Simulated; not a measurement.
The system is BaCu.

```
CELL_PARAMETERS angstrom
0.00000 2.98757 2.98757
2.98757 0.00000 2.98757
2.98757 2.98757 0.00000
ATOMIC_POSITIONS crystal
Ba 0.00000 0.00000 0.00000
Cu 0.50000 0.50000 0.50000
```

The cell was built by a generator and needn't be a form met in nature.

Base run:

```yaml
Program: an electronic-structure code
Functional: PBE
Potentials_or_basis: built-in PAW
Cutoff: 420 eV
Density_cutoff: 1680 eV
k_mesh: 8 × 8 × 8
Occupations: fermi-dirac, width 0.05 eV
Spin: no spin polarisation
```

Its results: band gap on the k mesh none (metal or under the smearing width); pressure 10.8 GPa.

Task: The run is repeated on the same cell with these changes: functional from PBE to RPBE. What comes out?

Result: Band gap on the k mesh none (metal or under the smearing width); pressure 12.7 GPa.

RPBE binds less tightly than PBE, so the same cell stands under more pressure.

Caveats: the potentials were made for another functional, which shifts forces and pressure (some runs); the PAW data sets come from PBE, with cores solved anew for the run's functional, which leaves a small shift of forces and pressure (some runs).

Not every run made on this cell is shown here.

Wall times with 2 atoms in the input: PBE band structure, 2.7 s; RPBE band structure, 2.8 s. They ran on 2 threads of Arm Neoverse V1. Launch command: `dft run input.yaml --threads 2 --pin off --max-ram 5632MiB --backend cpu --events-out ev --progress --plain --runs-dir out`. This isn't a like-for-like benchmark. The hosts were shared, and the program was a development build.
